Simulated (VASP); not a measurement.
Input of a VASP 6.6.1 run:

The input POSCAR:

```
TiAs
1.0
    0.0000000000      2.8815700000      2.8815700000
    2.8815700000      0.0000000000      2.8815700000
    2.8815700000      2.8815700000      0.0000000000
Ti As
1 1
Direct
    0.0000000000      0.0000000000      0.0000000000
    0.7500000000      0.7500000000      0.7500000000
```

Contents of INCAR.step1:

```
SYSTEM = TiAs
ALGO = Normal
EDIFF = 1E-5
ENCUT = 600
GGA = PE
ISMEAR = 0
LASPH = .True.
LCHARG = .False.
LREAL = .False.
LWAVE = .True.
NELM = 100
PREC = Accurate
SIGMA = 0.05
```

Contents of INCAR.step2:

```
SYSTEM = TiAs
AEXX = 0.1
ALGO = Normal
EDIFF = 1E-7
EDIFFG = -0.005
ENCUT = 600
HFRCUT = -1
IBRION = 2
ISIF = 3
ISMEAR = 0
ISTART = 1
LASPH = .True.
LCHARG = .False.
LHFCALC = .True.
LMIXTAU = .True.
LREAL = .False.
LWAVE = .False.
METAGGA = TPSS
NELM = 100
NSW = 60
PREC = Accurate
PRECFOCK = Fast
SIGMA = 0.05
```

The input KPOINTS:

```
k-points
0
Gamma
  4 4 4
  0 0 0
```

Potentials or basis: VASP PAW PBE potentials, release 64 (Ti_sv, As).

The run is started by

```bash
$ cat potpaw_PBE.64/Ti_sv/POTCAR potpaw_PBE.64/As/POTCAR > POTCAR
$ cp INCAR.step1 INCAR
$ mpirun -np 1 vasp_std > vasp.out
$ cp INCAR.step2 INCAR
$ mpirun -np 1 vasp_std > vasp.out
```

**Question.** Predict the band gap on the k mesh.

**Answer.** None (metal or under the smearing width).

**Question.** What does it give for the relaxed volume?

**Answer.** 23.53 Å³/atom.

**Question.** Predict the relaxed cell.

**Answer.** a = 4.052 Å, b = 4.052 Å, c = 4.052 Å, α = 60.00°, β = 60.00°, γ = 60.00°.

**Question.** Predict the space group after relaxing (to 0.05 Å).

**Answer.** F-43m (No. 216).

Final structure:
```cif
data_structure
_symmetry_space_group_name_H-M 'P 1'
_symmetry_Int_Tables_number 1
_cell_length_a 4.0524
_cell_length_b 4.0524
_cell_length_c 4.0524
_cell_angle_alpha 60.000
_cell_angle_beta 60.000
_cell_angle_gamma 60.000
_cell_volume 47.06
loop_
_atom_site_label
_atom_site_type_symbol
_atom_site_fract_x
_atom_site_fract_y
_atom_site_fract_z
_atom_site_occupancy
Ti1 Ti 0.00000 0.00000 0.00000 1
As1 As 0.75000 0.75000 0.75000 1
```

Caveat: the k mesh is coarse (spacing up to 0.47 Å⁻¹), so the values aren't converged, least of all with exact exchange; the PAW data sets were made with another functional, which shifts forces and pressure a little.

Time and hardware: the TPSSh cell relaxation behind this (2 atoms in its input) took 8.5 min (wall time) on one MPI rank of Intel Xeon 6975P-C (Granite Rapids). The host was shared with other jobs, which can slow a run.
